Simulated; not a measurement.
All numbers below come from DFT PBE, scalar-relativistic, plane waves, PAW. Cutoff 420 eV, Γ-centred meshes of about 0.25 Å⁻¹ or finer for metals and 0.3 Å⁻¹ for insulators (2π included), Gaussian smearing. No spin polarisation.

These are static total energies at zero pressure.

Two forms of CsNa4Mg3 were relaxed alike.

A.

```
Cs Na Mg
1.0
     5.69074    0.00000    0.00000
    -2.84537    4.92832    0.00000
     0.00000    0.00000   13.52974
Cs Na Mg
1 4 3
Direct
  0.00000 0.00000 0.00000
  0.33333 0.66667 0.68403
  0.33333 0.66667 0.40910
  0.66667 0.33333 0.31597
  0.66667 0.33333 0.59090
  0.00000 0.00000 0.50000
  0.00000 0.00000 0.28479
  0.00000 0.00000 0.71521
```

B.

```
Cs Na Mg
1.0
     5.43750    0.00000    0.00000
    -2.71875    4.70901    0.00000
     0.00000    0.00000   13.25758
Cs Na Mg
1 4 3
Direct
  0.00000 0.00000 0.00000
  0.33333 0.66667 0.25953
  0.33333 0.66667 0.74047
  0.66667 0.33333 0.74047
  0.66667 0.33333 0.25953
  0.33333 0.66667 0.50000
  0.66667 0.33333 0.50000
  0.00000 0.00000 0.50000
```

**Question.** Which form is favoured at zero pressure, and by what margin per atom?

**Answer.** B is lower, by 16 meV/atom. A has space group P-3m1 (No. 164), 47.4 Å³/atom and no gap on its mesh; B has space group P6/mmm (No. 191), 42.4 Å³/atom and no gap. Counting all near atoms (those within 1.25 times the shortest distance at each site; a plus sign parts nearer from farther groups; a slash parts the counts of unlike sites), A has Cs 2, Na 7+3/10+3, Mg 1+3/2+6 and B has Cs 12+6, Na 4, Mg 6/8. The denser one is the lower, and pressure would at first widen the difference. Even the lower one lies +0.19 eV/atom against the reference forms of the elements (uncorrected), so neither is stable at this level. Both come from trial cells of a structure search, whose lowest cell (P-1, 39.8 Å³/atom) lies 91 meV/atom below the lower of the two.

The k mesh leaves some 4 meV/atom of noise in the energy of each metallic cell. With atoms moved at random, B (by 91 meV/atom) fell into a lower structure. A had no clear such test and can be a saddle point. Some types were kept out of the candidates beforehand, so the set may lack a known form.

Run times: 3 of the runs behind this (PBE cell relaxation; inputs of 8 atoms) took 28 s to 6.6 min of wall time each, on one thread of Intel Xeon 6975P-C (Granite Rapids). Launch command: `dft run input.yaml --threads 1 --pin off --max-ram 2560MiB --backend cpu --events-out ev --progress --plain --runs-dir out`. The hosts were shared, and the program was a development build.
